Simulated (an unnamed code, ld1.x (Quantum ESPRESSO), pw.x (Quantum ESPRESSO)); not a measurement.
# nitrogen: does the RRKJ potential hold in the solid?

* Element: nitrogen
* Generator: ld1.x (Quantum ESPRESSO) 7.5
* Type: norm-conserving RRKJ (Kleinman–Bylander form)
* Functional: PBE
* Relativity: scalar-relativistic
* Frozen core: [He]
* Valence charge: 5
* Reference configuration: 2s2 2p3
* Partial waves: 2s (bound): rc 1.05 bohr; 2p (bound): rc 1.25 bohr; 3d channel at 0.05 Ry: rc 1.15 bohr
* Local potential: the d channel
* Core correction: Bessel-smoothed model core inside 1.00 bohr
* rho0: 0.005

Crystal test: sc N in pw.x 7.5, no spin, 17³ k-points, Fermi–Dirac smearing 0.01 Ry, cutoffs 135/540 Ry. The reference is all-electron LAPW (unnamed code) with the same functional, mesh and smearing; V0 and B0 come from Birch–Murnaghan fits to the pressures at five volumes. Errors are pseudo minus all-electron; Δ is the rms difference of the E(V) curves that follow from these fits, minima aligned, over ±6 % about the mean V0. Mesh and smearing are coarse, so the numbers serve the comparison and aren't converged zero-temperature values; the lattice is a test structure that the element need not adopt. Spin polarisation is left out.

```tsv
V (Å³/atom)	P all-electron (GPa)	P pseudo (GPa)
6.337	4.71	4.87
6.503	-0.18	-0.03
6.670	-4.61	-4.46
6.837	-8.71	-8.57
7.003	-12.52	-12.39
```

All-electron: a0 = 1.866 Å (V0 = 6.50 Å³/atom), B0 = 181.9 GPa.

Pseudopotential: mean pressure error (GPa): +0.15; a0 (Å): 1.867; a0 error (%): +0.03; B0 error (%): -0.1; Δ (meV/atom): 0.2.

Task: At the middle volume, how do free energy and pressure move when the wave cutoff is lowered (ecutrho kept at four times it)?

Result:

```json
{"cutoff (Ry)": "61", "shift of F (meV/atom)": "+549.4", "shift of P (GPa)": "-47.49"}
{"cutoff (Ry)": "81", "shift of F (meV/atom)": "+96.7", "shift of P (GPa)": "-11.40"}
{"cutoff (Ry)": "108", "shift of F (meV/atom)": "+6.1", "shift of P (GPa)": "-1.31"}
```

The run at the middle volume (165 k-points, 7 iterations) took about 17 s on one core of a shared host (Neoverse-V1, 32 threads, 247 GiB, load 15).
